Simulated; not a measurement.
# BN: computed properties

Theory: DFT PBE, scalar-relativistic, plane waves, PAW.

Cutoff 420 eV; k points 6×10×6 on the computed 8-atom cell (Γ-centred); Gaussian smearing, width 0.02 eV; no spin polarisation.

The structure is relaxed at this level of theory with its symmetry kept, and needn't be the ground state of this composition.

```cif
data_structure
_symmetry_space_group_name_H-M 'Pnma'
_symmetry_Int_Tables_number 62
_cell_length_a 4.8892
_cell_length_b 2.5902
_cell_length_c 4.2873
_cell_angle_alpha 90.000
_cell_angle_beta 90.000
_cell_angle_gamma 90.000
_cell_volume 54.29
loop_
_atom_site_label
_atom_site_type_symbol
_atom_site_symmetry_multiplicity
_atom_site_Wyckoff_symbol
_atom_site_fract_x
_atom_site_fract_y
_atom_site_fract_z
_atom_site_occupancy
B1 B 4 c 0.15989 0.25000 0.59117 1
N1 N 4 c 0.82269 0.25000 0.60908 1
```

```json
{"Space group": "Pnma (No. 62)", "Volume per atom": "6.79 Å³", "Formation energy from the elements' standard states (uncorrected)": "-0.980 eV/atom", "Kohn–Sham band gap": "5.66 eV", "Orbital (Löwdin) character of the top 1 eV of the valence band": "N 2p 85 %, B 2p 12 %", "Orbital (Löwdin) character of the lowest 1 eV of the conduction band": "B 2p 63 %, N 2s 16 %, B 2s 8 %, unprojected 7 %", "Bader charge by site (e)": "B (4 in the cell) 2.18, N (4 in the cell) -2.18"}
```

The cell was found from a structure generator's guess, not taken from experiment. Kohn–Sham gaps at this level usually fall short of measured ones. Löwdin shares on free-atom orbitals overweight diffuse shells in the empty bands.

Wall times with 8 atoms in the input, where recorded: PBE cell relaxation, 39 s; PBE single point, 1.9 min. They ran on one thread of Arm Neoverse V1. Launch command: `dft run input.yaml --threads 1 --pin off --max-ram 2560MiB --backend cpu --events-out ev --progress --plain --runs-dir out`. This isn't a like-for-like benchmark. The hosts were shared, and the program was a development build.
